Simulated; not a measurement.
# CdTe: a single-point run

Aim: a sound single-point run of CdTe. The structure is shown as the input types it. The cell is built on a prototype (CsCl type) and needn't be the phase found in nature.

Computed with an electronic-structure code (density functional or hybrid calculation with the settings of its input, plane waves (as first typed), unless a step's input says otherwise).

4 further runs of the same task are left out: 1 for a known fault of the program, 3 that didn't finish.

## 1. The system as given

It takes space group Pm-3m (No. 221, cubic). Conventional cell: a = 3.761 Å, b = 3.761 Å, c = 3.761 Å, α = 90.00°, β = 90.00°, γ = 90.00°. Cd (site symmetry m-3m) has 8 Te at 3.26 Å as nearest neighbours. Te (site symmetry m-3m) has 8 Cd at 3.26 Å as nearest neighbours.

As a file:

```cif
data_structure
_symmetry_space_group_name_H-M 'Pm-3m'
_symmetry_Int_Tables_number 221
_cell_length_a 3.7611
_cell_length_b 3.7611
_cell_length_c 3.7611
_cell_angle_alpha 90.000
_cell_angle_beta 90.000
_cell_angle_gamma 90.000
_cell_volume 53.20
loop_
_atom_site_label
_atom_site_type_symbol
_atom_site_symmetry_multiplicity
_atom_site_Wyckoff_symbol
_atom_site_fract_x
_atom_site_fract_y
_atom_site_fract_z
_atom_site_occupancy
Cd1 Cd 1 a 0.00000 0.00000 0.00000 1
Te1 Te 1 b 0.50000 0.50000 0.50000 1
```

## 2. Running it

The input, input.yaml:

```yaml
crystal:
  lattice:
    - [3.7610754505, 0.0, 0.0]
    - [0.0, 3.7610754505, 0.0]
    - [0.0, 0.0, 3.7610754505]
  atoms:
    - { symbol: Cd, position: [0.0, 0.0, 0.0] }
    - { symbol: Te, position: [0.5, 0.5, 0.5] }
kpoints:
  mp_grid: { grid: [1, 1, 1] }
hamiltonian:
  xc: pbe
scf:
  occupations: { method: fermi_dirac, width: 0.02 }
  n_extra_bands: 4
output:
  forces: true
  stress: true
  eigenvalues: true
```

On the command line:

```bash
$ dft run input.yaml --threads 4 --pin off --max-ram 3686MiB --backend cpu --events-out ev --progress --plain --runs-dir out
```

**Question.** How will this run end, and is anything wrong with its input?

The run converged and reported no error. It gives a pressure of 29 GPa, which is large; a structure far from rest gives such values too, whatever the setting.

Look at the input: kpoints.mp_grid.grid is [1, 1, 1]. Band dispersion is ignored when only one k-point is used.

The test: set kpoints.mp_grid.grid to [6, 6, 6].

Of two timed runs behind this (inputs of 2 atoms), the shorter needed 0.39 s of wall time and the longer 0.76 s, on 4 threads (processor not recorded). Among them: PBE single point, 0.76 s. The program was a development build.
